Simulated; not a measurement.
Computed with DFT PBE, scalar-relativistic, plane waves, PAW. All cells share a 420 eV cutoff and Γ-centred k meshes spaced at most about 0.3 Å⁻¹ (2π included). Spin is collinear.

All energies are static (0 K, no zero-point motion).

Two forms of TlNiF3 were relaxed alike.

1. (parallel moments up to 1.7 μB)

Space group Pm-3m (No. 221). a = 4.160 Å, b = 4.160 Å, c = 4.160 Å, α = 90.00°, β = 90.00°, γ = 90.00°
```tsv
atom	site	symmetry	x	y	z
Tl	1b	m-3m	0.5000	0.5000	0.5000
Ni	1a	m-3m	0.0000	0.0000	0.0000
F	3d	4/mm.m	0.0000	0.5000	0.0000
```

2. (parallel moments up to 1.6 μB)

Space group P6_3/mmc (No. 194). a = 6.049 Å, b = 6.049 Å, c = 5.303 Å, α = 90.00°, β = 90.00°, γ = 120.00°
```csv
atom,site,symmetry,x,y,z
Tl,2d,-6m2,0.3333,0.6667,0.7500
Ni,2a,-3m.,0.0000,0.0000,0.5000
F,6h,mm2,0.1473,0.2946,0.2500
```

Question: Which form is favoured at zero pressure, and by what margin per atom?

Answer: Cell 2 is lower, by 21 meV/atom. Cell 1 has the cubic perovskite type, space group Pm-3m (No. 221), 14.4 Å³/atom and a gap of 0.70 eV on its mesh; cell 2 has the hexagonal perovskite (2H) type, space group P6_3/mmc (No. 194), 16.8 Å³/atom and a gap of 1.39 eV. Counting F atoms around Ni and Tl (those within 1.25 times the shortest such distance or 1.15 times the sum of covalent radii, 1.27 where that leaves under three; the shortest distance is added where it exceeds 1.18 times the sum of covalent radii), cell 1 has Tl 12 from 2.9 Å, Ni 6 and cell 2 has Tl 12 from 3.0 Å, Ni 6. The lower one is the more open, so pressure narrows the difference. In cell 1, Tl has 12 F at 2.94 Å (long against the sum of covalent radii); Ni is surrounded by 6 F at 2.08 Å; F has 2 Ni at 2.08 Å, 4 Tl at 2.94 Å and 8 F at 2.94 Å. In cell 2, Tl is surrounded by 6 F at 3.03 Å and 6 F at 3.29 Å (long against the sum of covalent radii); around Ni lie 6 F at 2.03 Å and 2 Ni at 2.65 Å; around F lie 2 Ni at 2.03 Å, 2 F at 2.67 Å, 2 Tl at 3.03 Å, 4 F at 3.07 Å and 2 Tl at 3.29 Å. Origin: cell 1, reached from a Materials Project cell; cell 2, invented.

Spin–orbit coupling, which can matter for Tl, is left out. Kohn–Sham gaps at this level usually fall short of measured ones. The missing spin–orbit coupling can work the other way here. No Hubbard U is applied to the 3d shell of Ni. Another magnetic order may lie lower. Cells relaxed within their symmetry can be saddle points.
